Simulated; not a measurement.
**Two states of Mn2Sb2Se4I**

```yaml
crystal:
  lattice:
    - [-0.05610, 4.13129, 0.03847]
    - [6.54799, -2.15822, -0.19453]
    - [0.48519, -0.09941, -10.29205]
  atoms:
    - { symbol: I, position: [0.63250, 0.23229, 0.12615] }
    - { symbol: Sb, position: [0.38393, 0.59415, 0.33696] }
    - { symbol: Sb, position: [0.69171, 0.41896, 0.69227] }
    - { symbol: Se, position: [0.12198, 0.12300, 0.75704] }
    - { symbol: Se, position: [0.91144, 0.87338, 0.26562] }
    - { symbol: Se, position: [0.42319, 0.73031, 0.53207] }
    - { symbol: Se, position: [0.63829, 0.24819, 0.44466] }
    - { symbol: Mn, position: [0.98422, 0.06505, 0.47621] }
    - { symbol: Mn, position: [0.99210, 0.97499, 0.97734] }
```

Method: PBE; PAW, plane waves to 420 eV, 5×3×2 (shifted by 0.5, 0, 0 steps) mesh, fermi-dirac occupations (width 0.1 eV), atoms fixed. The cell carries a charge of +2 e on a uniform background.

State A: Mn8 up, Mn9 up (collinear spin). State B: Mn8 up, Mn9 down (collinear spin).

Q: Compare the two self-consistent states.

A: State A is lower by 4.1 meV an atom at zero smearing; in free energy at this smearing B lies +3.5 meV an atom from A. So small a gap isn't resolved on this mesh where a state is a metal.

| state | free energy (meV/atom) | largest moment in a small sphere (μB) | net moment (μB/cell) | gap on mesh (eV) | pressure (GPa) | largest force (eV/Å) |
| --- | --- | --- | --- | --- | --- | --- |
| A | 0.0 | 4.21 | 9.08 | metal | n/a | 5.77 |
| B | 3.5 | 4.18 | 0.58 | metal | n/a | 5.78 |

Origin: a cell with a point defect, so it need not be a known compound. Caveats: the k mesh is coarse if the cell is a metal; atoms or cell far from equilibrium; charged cell with a uniform background.

Timing: of two timed runs behind this (inputs of 9 atoms), the shorter took 82 s of wall time and the longer 2.4 min, on 2 threads (processor not recorded). The program was a development build.
